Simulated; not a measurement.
## SbAs: levels along high-symmetry lines

```xyz
4
Lattice="4.9367 0.0000 0.0000 -2.4684 4.2753 0.0000 0.0000 0.0000 6.2200" Properties=species:S:1:pos:R:3 pbc="T T T"
As    0.0000    2.8502   -0.1804
As    2.4684    1.4251    2.9296
Sb    0.0000    2.8502    2.5191
Sb    2.4684    1.4251    5.6291
```

Atoms are numbered in the order listed.

The cell was built from the wurtzite type and relaxed in the same program, and has space group P6_3mc; it needn't be a known or the stable phase.

Spin–orbit coupling is left out, though it moves levels of the heavy atoms by tenths of an eV or more.

Method: DFT, PBE, all-electron LAPW, scalar-relativistic.

Sampling and basis: a Γ-centred 9×9×5 k mesh, Fermi–Dirac smearing of 0.03 eV, basis error target 1 meV/atom, no spin polarisation.

Points in fractions of the reciprocal vectors of this cell: Γ (0, 0, 0), M (0.5, 0, 0), K (0.333, 0.333, 0), A (0, 0, 0.5), L (0.5, 0, 0.5), H (0.333, 0.333, 0.5). The path joins them by straight lines in the order Γ–M–K–Γ–A–L–H–A–L; legs that retrace an earlier one aren't tabulated. Energies are in eV from the Fermi level.

Is there a gap?

None at this level of theory (metallic, semimetallic, or a small gap that the functional closes).

List the levels between -8 and 5 eV at the symmetry points.


Γ: -5.83, -4.78, -3.84 (×2), -2.16, -2.07 (×2), -0.17 (×2), 2.03 (×2), 2.82, 4.09, 4.88 (×2)
M: -4.88, -4.59, -3.74, -2.75, -2.49, -0.76, 1.64, 1.87, 3.38, 3.54, 4.31, 4.59, 4.76, 4.99
K: -5.27, -4.28 (×2), -3.33, -0.27 (×2), 1.46 (×2), 1.67, 3.57, 4.14 (×2)
A: -7.48 (×2), -3.13 (×4), -2.31 (×2), 0.77 (×4), 1.88 (×2)
L: -3.85 (×2), -2.71 (×2), -1.45 (×2), 0.45 (×2), 2.75 (×2), 3.28 (×2)
H: -4.50 (×2), -2.20 (×2), -0.41 (×2), 0.68 (×2), 1.17 (×2), 3.69 (×2), 4.79 (×2)

Cost: the run behind this (4 atoms in its input) needed 2 min (wall time) on one thread (processor not recorded). Command: `dft run input.yaml --threads 1 --pin off --max-ram 3072MiB --backend cpu --events-out ev --progress --plain --runs-dir out`. The program was a development build.
